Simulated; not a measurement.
Method: DFT PBE, scalar-relativistic, plane waves, PAW. Settings: cutoff 420 eV, Γ-centred meshes spaced at most about 0.3 Å⁻¹ (2π included), Gaussian smearing. No spin polarisation.

These are static total energies at zero pressure.

Problem. Which of these relaxed structures of La3YO6 is the lowest in energy?
A. Space group P-6m2 (No. 187), hexagonal, a = 6.273 Å, c = 6.461 Å. Around La on its first site lie 6 O at 2.43 Å and 2 Y at 3.23 Å; La on its second site has 6 O at 2.49 Å; around Y lie 6 O at 2.36 Å, 2 La at 3.23 Å and 3 La at 3.62 Å; O is surrounded by 1 Y at 2.36 Å and 3 La at 2.43–2.49 Å; 1 more site not described.
B. Space group R3 (No. 146), trigonal, a = 6.139 Å, c = 15.617 Å. La on its first site has 3 O at 2.37 Å, 3 O at 2.52 Å, 4 La at 3.51–3.67 Å, 3 La at 3.93 Å, 6 O at 4.08–4.14 Å, 1 La at 4.26 Å and 6 Y at 4.34–4.46 Å; around La on its second site lie 3 O at 2.39 Å, 3 O at 2.54 Å, 1 La at 3.51 Å and 3 Y at 3.63 Å; Y is surrounded by 6 O at 2.28–2.35 Å, 4 La at 3.44–3.63 Å, 3 La at 3.96 Å, 6 O at 4.21–4.26 Å and 7 La at 4.34–4.46 Å; O on its first site has 1 Y at 2.28 Å and 3 La at 2.41–2.54 Å; 2 more sites not described.
C. Space group P1 (No. 1), triclinic, a = 4.363 Å, b = 4.521 Å, c = 9.466 Å, α = 82.9°, β = 80.5°, γ = 88.6°. Around La on its first site lie 5 O at 2.36–2.54 Å, 1 O at 2.72 Å, 1 O at 3.21 Å, 4 Y at 3.42–3.79 Å and 2 La at 3.69 Å; La on its second site has 5 O at 2.34–2.42 Å, 1 O at 2.89 Å and 2 Y at 3.52–3.55 Å; Y is surrounded by 5 O at 2.22–2.31 Å, 1 O at 2.52 Å and 6 La at 3.42–3.79 Å; O on its first site is surrounded by 2 Y at 2.27–2.31 Å, 1 La at 2.41 Å, 1 La at 2.72 Å and 1 O at 2.80 Å; 6 more sites not described.

Solution. B. The next of these, C, lies 54 meV/atom higher. Counting O atoms around La and Y (those within 1.25 times the shortest such distance or 1.15 times the sum of covalent radii, 1.27 where that leaves under three; a plus sign parts nearer from farther groups; a slash parts the counts of unlike sites): B has La 6, Y 6; C has La 5+1/6, Y 6; A has La 6, Y 6. All come from invented guesses. Shaken at random and relaxed again, B came back. Shaken at random and relaxed again, C came back.

Cells without such a test can be saddle points. Some structure types and database cells were kept out of the candidates from the start, so a known form may be missing.
